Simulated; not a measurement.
Theory: DFT PBE, scalar-relativistic, plane waves, PAW, and for the lanthanide a 4f-in-core norm-conserving potential. All cells share a 690 eV cutoff and Γ-centred k meshes spaced about 0.3 Å⁻¹ or finer (0.25 for metals, 2π included). No spin polarisation.

These are static total energies at zero pressure.

Two relaxed structures of TbSi₃W₂:

A.

Space group P6/mmm (No. 191). a = 5.326 Å, b = 5.326 Å, c = 4.122 Å, α = 90.00°, β = 90.00°, γ = 120.00°
| atom | site | symmetry | x | y | z |
| --- | --- | --- | --- | --- | --- |
| Tb | 1a | 6/mmm | 0.0000 | 0.0000 | 0.0000 |
| Si | 3g | mmm | 0.5000 | 0.5000 | 0.5000 |
| W | 2c | -6m2 | 0.3333 | 0.6667 | 0.0000 |

B.

Space group Cmmm (No. 65). a = 5.301 Å, b = 9.159 Å, c = 4.214 Å, α = 90.00°, β = 90.00°, γ = 90.00°
| atom | site | symmetry | x | y | z |
| --- | --- | --- | --- | --- | --- |
| Tb | 2a | mmm | 0.0000 | 0.0000 | 0.0000 |
| Si | 4i | m2m | 0.5000 | 0.8302 | 0.0000 |
| Si | 2c | mmm | 0.5000 | 0.0000 | 0.5000 |
| W | 4f | ..2/m | 0.2500 | 0.7500 | 0.5000 |

Question: Which form is favoured at zero pressure, and by what margin per atom?

Answer: B is lower, by 46 meV/atom. A has space group P6/mmm (No. 191), 16.9 Å³/atom and no gap on its mesh; B has space group Cmmm (No. 65), 17.1 Å³/atom and no gap. Counting Si atoms around Tb and W (those within 1.25 times the shortest such distance or 1.15 times the sum of covalent radii, 1.27 where that leaves under three; a plus sign parts nearer from farther groups), A has Tb 12, W 6 and B has Tb 6+4, W 6. Both come from trial cells of a structure search, whose lowest cell (P2_1/m, 17.6 Å³/atom) lies 35 meV/atom below the lower of the two.

Spin–orbit coupling, which can matter for W, is left out. Cells relaxed within their symmetry can be saddle points. Some candidate types were left out of the draw beforehand, so a known form may be missing.

The lanthanide is trivalent by construction, without f bands, f moments or other valences.

Time and hardware: 3 of the runs behind this (PBE cell relaxation; inputs of 6 to 12 atoms) took 46 s to 3.4 min of wall time each, on 1 to 4 threads of Arm Neoverse V2. Launch command of the longest: `dft run input.yaml --threads 4 --pin off --max-ram 11264MiB --backend cpu --events-out ev --progress --plain --runs-dir out`. The hosts were shared, and the program was a development build.
